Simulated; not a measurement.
The calculation used DFT PBE, scalar-relativistic, plane waves, PAW. All cells share a 420 eV cutoff and Γ-centred k meshes spaced at most about 0.3 Å⁻¹ (about 0.25 or finer for metals, 2π included). No spin polarisation.

Temperature and zero-point effects are left out.

Two forms of Ta2Al3N5 were relaxed alike.

A.

Space group P-6m2 (No. 187). a = 2.899 Å, b = 2.899 Å, c = 13.569 Å, α = 90.00°, β = 90.00°, γ = 120.00°
```
atom  site  symmetry       x       y       z
  Ta    2g       3m.  0.0000  0.0000  0.3928
  Al    1a      -6m2  0.0000  0.0000  0.0000
  Al    2g       3m.  0.0000  0.0000  0.1906
   N    2i       3m.  0.6667  0.3333  0.9040
   N    2i       3m.  0.6667  0.3333  0.2861
   N    1f      -6m2  0.6667  0.3333  0.5000
```

B.

Space group P-6m2 (No. 187). a = 2.901 Å, b = 2.901 Å, c = 13.536 Å, α = 90.00°, β = 90.00°, γ = 120.00°
```json
{"atom": "Ta", "site": "2g", "symmetry": "3m.", "x": "0.0000", "y": "0.0000", "z": "0.2977"}
{"atom": "Al", "site": "2g", "symmetry": "3m.", "x": "0.0000", "y": "0.0000", "z": "0.9043"}
{"atom": "Al", "site": "1b", "symmetry": "-6m2", "x": "0.0000", "y": "0.0000", "z": "0.5000"}
{"atom": "N", "site": "2i", "symmetry": "3m.", "x": "0.6667", "y": "0.3333", "z": "0.8096"}
{"atom": "N", "site": "1e", "symmetry": "-6m2", "x": "0.6667", "y": "0.3333", "z": "0.0000"}
{"atom": "N", "site": "2i", "symmetry": "3m.", "x": "0.6667", "y": "0.3333", "z": "0.4055"}
```

Question: Which arrangement of the elements on these sites is preferred, and by what margin?

Answer: They are level within the accuracy (4 meV/atom apart, with A the lower in these runs). The two share one framework of sites and differ in which element sits where. A has Ta and Al ordered on tungsten carbide sites, space group P-6m2 (No. 187), 9.9 Å³/atom and no gap on its mesh; B has Ta and Al ordered on tungsten carbide sites, space group P-6m2 (No. 187), 9.9 Å³/atom and a gap of 0.19 eV. Counting N atoms around Al and Ta (those within 1.25 times the shortest such distance or 1.15 times the sum of covalent radii), A and B both have Ta 6, Al 6. Both come from invented guesses.

The k mesh leaves some 4 meV/atom of noise in the energy of each metallic cell. Spin–orbit coupling, which can matter for Ta, is left out. Kohn–Sham gaps at this level usually fall short of measured ones. Cells relaxed within their symmetry can be saddle points.
